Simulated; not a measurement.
An input:

```yaml
crystal:
  lattice:
    - [3.5775408563, 0.0, 0.0]
    - [-1.7887704282, 3.0982412646, 0.0]
    - [0.0, 0.0, 11.685616355]
  atoms:
    - { symbol: Pr, position: [0.0, 0.0, 1.0], spin: 2.362 }
    - { symbol: Pr, position: [0.0, 0.0, 0.5], spin: 2.362 }
    - { symbol: Pr, position: [0.3333333333, 0.6666666667, 0.75], spin: 2.379 }
    - { symbol: Pr, position: [0.6666666667, 0.3333333333, 0.25], spin: 2.379 }
hamiltonian:
  xc: pbe
  pseudopotentials:
    kind: paw
    paw:
      Pr: "pseudopotentials/Pr.paw"
basis:
  ecutwfc: 420
  fft_grid_basis: typed
kpoints:
  mp_grid: { grid: [13, 13, 4], shift: [0, 0, 0] }
magnetization:
  spin_polarized: true
scf:
  occupations: { method: fermi_dirac, width: 0.05 }
output:
  write_density: true
  write_potential: true
  elf: true
  volumetric_format: npy
```

Output

```
band count auto-derived: 59 (N_el = 52.0; filled up to band 26; 37 by the electrons, moments and atoms)
Engine: dft, x86_64-unknown-linux-gnu
Pseudopotentials: kind: paw
Pseudopotential: Pr, paw, valence charge 13, recommended cutoff 420 eV (normal) 
Functional definition: PBE
  parameter kappa = 0.804
  parameter beta = 0.06672455060314922
  exchange = pbe_x(kappa = kappa, mu = beta*pi^2/3)
  correlation = pbe_c(beta = beta)
Crystal: 4 atoms, lattice volume = 129.524 Å³
Basis set: ecut = 420 eV, 2517 PW (Γ)
Bands: 59, of which v1, the nominal top of the filled ones, is band 26 counted from 1 (25 counted from 0)
Symmetry: 24 space group operations
Space group: P63/mmc (ITA 194), of the structure as read, at distance tolerance 5.1e-5 Å
Magnetic group: BNS 194.263 (UNI 1493), of the structure as read, at distance tolerance 5.1e-5 Å
k-points: 63 of 676
Non-local potential: Pr, projectors of the file, l = 0: 3, l = 1: 2, l = 2: 2, l = 3: 3
PAW form: soft (Blöchl's): semilocal exchange-correlation on the pseudo side does not see the compensation charge
PAW one-centre angular grid: Pr, 590 points (default); XC on 64 Gauss nodes
Initial density: superposition of atomic densities (chi_scale 0.1, normalization cell)
Starting moments: Σ|m| = 9.482 μB on 4 of 4 sites
Initial wavefunctions: pseudopotential atomic-orbital guess
Functional: x = pbe(κ = 0.804, μ = 0.2195149727645171), c = pbe(β = 0.06672455060314922)
iter 1 solved again at ethr=1.25e-3 eV; its pass at ethr=3.10e-3 eV (dr2=6.48e-1 eV) is discarded
SCF iter   1: F=—  HF=-27736.031319 eV  |F-HF|=—  |Δ(HF+E_count)|=         —  Δρ=3.38e-2 (↑3.08e-2 ↓3.38e-2)  dr2=6.56e-1  dr2_m=1.10e0  M=9.097 μB ∫|m|=9.097 μB  β_m=0.30  ethr=1.25e-3  ⟨swp⟩=1.1  Hψ=33318  notcnv=0
Mixer restart at iter 1: flushing history
spin=Collinear: Kerker preconditioning applied to the charge; magnetization (m = ρ↑ − ρ↓) channel mixes plain (no charge-response kernel on spin).
SCF iter   2: F=—  HF=-27736.494012 eV  |F-HF|=—  |Δ(HF+E_count)|=   4.63e-1  Δρ=2.45e-2 (↑2.26e-2 ↓2.45e-2)  dr2=1.97e-1  dr2_m=6.22e-1  M=9.272 μB ∫|m|=9.272 μB  β_m=0.57  ethr=1.25e-3  ⟨swp⟩=2.0  Hψ=13410  notcnv=0
SCF iter   3: F=—  HF=-27737.118301 eV  |F-HF|=—  |Δ(HF+E_count)|=         —  Δρ=9.48e-3 (↑9.48e-3 ↓4.88e-3)  dr2=1.76e-2  dr2_m=5.76e-2  M=9.714 μB ∫|m|=9.714 μB  β_m=0.57  ethr=3.79e-4  ⟨swp⟩=2.3  Hψ=15489  notcnv=0  defer=92
...
SCF iter   4: F=—  HF=-27737.798475 eV  |F-HF|=—  |Δ(HF+E_count)|=   6.39e-2  Δρ=5.15e-2 (↑5.15e-2 ↓9.28e-4)  dr2=5.81e0  dr2_m=7.69e-1  M=10.152 μB ∫|m|=10.152 μB  ethr=1.92e-6  ⟨swp⟩=1.0  Hψ=65707  notcnv=0
SCF converged after 4 iterations
Stability not told: the SCF's own minimisation came to no verdict on its close; the lowest value that the minimisation read is 1.3e-2 (residual 4.4e-3): no lower mode is shown, and none is ruled out
Magnetization: 10.2368 μB (31.1184 up, 20.8816 down)
Absolute magnetization: 10.2368 μB (∫|ρ↑−ρ↓|, with the PAW one-centre terms)
Spin contamination: 0.0667 ħ² per cell (⟨S²⟩ above its minimum at these occupations)
Per-site moments (μB) at R_I (Å): [(2.3685159763555736, 1.4757356032160018), (2.368515976355576, 1.4757356032160018), (2.354763849499791, 1.4757356032160018), (2.354763849499788, 1.4757356032160018)]
Free energy (F): -27737.749456 eV
Harris-Foulkes:  -27737.749456 eV  (|F-HF|=1.64e-9)
Internal energy: -27737.546528 eV  (E = F + TS)
E sigma→0 (E₀):  -27737.647992 eV
Entropy (-TS):   -0.202928 eV (-50.732 meV/atom)
Fermi energy:    12.903504 eV
--- Per-component energies (eV) ---
  E_band       = -45.058698
  E_kinetic    = 1366.307109
  E_local      = -2291.044858  (includes V_loc(G=0)·N_el)
  E_nonlocal   = 269.581936
  E_hartree    = 800.663302
  E_xc         = -888.894327
  E_vxc        = -974.756113  (∫ρ·V_xc dr)
  E_paw        = -22583.850342  (= ΣΔE_a)
  E_vpaw       = -16.473460  (= ΣTr[D̂ρ^β])
  E_aug_tail   = -0.000001  (compensation charges beyond the density's cutoff)
  E_ewald      = -4410.309346
  E_smearing   = -0.202928  (= −TS)
  E_closure    = 0.000000  (closes the sum)
  Σ components = -27737.749456   (vs F -27737.749456, Δ=0.00e0)
--- Band table (eV; the first three rows and the last of 378) ---
  k-point 0 ↑: bands = ["-23.1508", "-23.0471", "-23.0457", "-22.9387", "-5.8884", "-5.1715", "-5.1712", "-4.5552", "-4.5516", "-4.4688", "-4.4628", "-4.4468", "-4.4443", "-4.3564", "-4.3555", "-4.3484", "9.1594", "10.6122", "10.6141", "10.8207", "12.3972", "12.4513", "12.5231", "12.5504", "12.5763", "12.6593", "12.6855", "12.7363", "12.7930", "12.7938", "12.8139", "12.8930", "13.2457", "13.3017", "13.3125", "13.3339", "13.3460", "13.3966", "13.4406", "13.4458", "13.4955", "13.5171", "13.5845", "13.6515", "13.6778", "13.7077", "13.7080", "13.7211", "14.1823", "14.2476", "14.2828", "14.2838", "14.3709", "14.3735", "14.4846", "14.9265", "14.9293", "15.0727", "15.0895"]
  k-point 1 ↑: bands = ["-23.1430", "-23.0867", "-23.0056", "-22.9470", "-5.8366", "-5.4556", "-4.8726", "-4.5482", "-4.5448", "-4.4963", "-4.4912", "-4.4257", "-4.4155", "-4.4110", "-4.3636", "-4.3603", "9.2909", "10.1553", "10.8399", "10.8452", "12.4029", "12.4414", "12.5176", "12.5704", "12.6294", "12.6590", "12.6946", "12.7398", "12.7804", "12.7881", "12.8327", "12.8849", "13.2615", "13.2964", "13.3223", "13.3385", "13.3662", "13.4040", "13.4461", "13.4591", "13.4827", "13.4980", "13.5659", "13.6229", "13.6827", "13.7019", "13.7035", "13.7078", "14.1997", "14.3558", "14.3570", "14.4298", "14.4412", "14.4547", "14.4615", "14.8362", "14.8386", "14.9732", "14.9866"]
  k-point 2 ↑: bands = ["-23.1206", "-23.1206", "-22.9706", "-22.9706", "-5.6867", "-5.6867", "-4.6067", "-4.6067", "-4.5324", "-4.5324", "-4.5163", "-4.5163", "-4.3920", "-4.3920", "-4.3769", "-4.3769", "9.6551", "9.6551", "10.8749", "10.8749", "12.4204", "12.4204", "12.5474", "12.5474", "12.6587", "12.6587", "12.7372", "12.7372", "12.7735", "12.7735", "12.8621", "12.8621", "13.2842", "13.2842", "13.3352", "13.3352", "13.4062", "13.4062", "13.4529", "13.4529", "13.4845", "13.4845", "13.5627", "13.5627", "13.6936", "13.6936", "13.6991", "13.6991", "14.3037", "14.3037", "14.5047", "14.5047", "14.5139", "14.5139", "14.7824", "14.7824", "14.7925", "14.7925", "14.9513"]
  k-point 188 ↓: bands = ["-21.8853", "-21.8668", "-21.8400", "-21.8212", "-5.0286", "-5.0009", "-4.8278", "-4.7964", "-4.2214", "-4.1611", "-4.0838", "-3.9896", "-3.9121", "-3.8078", "-3.7962", "-3.7324", "11.3514", "11.4981", "11.8550", "12.1211", "12.3955", "12.5503", "13.5582", "13.5934", "14.0184", "14.0292", "14.1976", "14.2570", "14.2818", "14.2997", "14.3213", "14.3354", "14.3628", "14.3683", "14.4325", "14.4424", "14.4790", "14.5426", "14.5757", "14.5956", "14.7877", "14.7972", "14.8878", "14.9050", "14.9500", "14.9515", "14.9746", "14.9775", "14.9974", "15.0009", "15.0571", "15.1021", "15.2055", "15.5827", "15.8823", "15.9539", "16.7455", "17.0537", "17.7827"]
```

Open f shells have many self-consistent states, so the state found may not be the lowest.

Timing: the run behind this (4 atoms in its input) took 31 min on 4 threads (processor not recorded). The program was a development build.
